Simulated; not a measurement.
The cell of SiO2 is invented: sheets of the NiO2 type stacked, one a cell (P-3m1, No. 164) (elements of the layers in order: SiO2 (NiO2 type)). A sheet's type names the database crystal that the layer was cut from.

```xyz
3
Lattice="2.8786 0.0000 0.0000 -1.4393 2.4929 0.0000 0.0000 0.0000 4.7853" Properties=species:S:1:pos:R:3 pbc="T T T"
Si    0.0000    0.0000    0.0000
O     1.4393    0.8310    1.0876
O     0.0000    1.6620    3.6976
```

The calculation used DFT PBE+D3(BJ), scalar-relativistic, plane waves, PAW. Cutoff 420 eV, Gaussian smearing, Γ-centred meshes. Cell and atoms relax first on a coarse mesh and then on a converged one. In between, the cell is made exact in the group found at 0.06 Å. The steps can't lower the symmetry of their start. No spin polarisation.

A guess keeps its type if space group and coordination stay and the shape of the cell changes little (axis ratios within about 15 %, angles within 6°); the volume may change.

**Question.** Does it keep its structure type, or change into something else?

**Answer.** It keeps its type. The symmetry stays P-3m1 (No. 164). The end has the cadmium iodide type. The volume per atom shrinks by 16.3 %, from 11.4 to 9.6 Å³. The shortest distance goes from 1.99 Å (Si–O) to 1.80 Å (Si–O). The ratio c/a of the conventional cell changes by a factor of 1.03. Counting neighbours within 15 % of an atom's shortest distance, the start has O 3, Si 6 and the end O 3, Si 6.

The zero of energy is the elements' standard structures at the same level (O₂ as a molecule); no fitted shifts are applied.

**Question.** At what energy does it end?

**Answer.** −2.536 eV/atom. It lies below the elements, which doesn't yet make it stable against other compounds or structures.

The last run used a 12×12×6 mesh (in the run's order of axes) for its 3-atom cell and Gaussian smearing of 0.02 eV. Symmetry constrained the relaxation, so the result can be a saddle point.

Wall-clock times with 3 atoms in the input, where recorded: PBE+D3(BJ) single point, 0.55 s; PBE+D3(BJ) cell relaxation (2 runs), 4.2 to 7.7 s each. They ran on one thread of Intel Xeon 6975P-C (Granite Rapids). Launch command: `dft run input.yaml --threads 1 --pin off --max-ram 2560MiB --backend cpu --events-out ev --progress --plain --runs-dir out`. The times give a sense of scale, and aren't a controlled comparison. The hosts were shared with other jobs. The program was a development build.
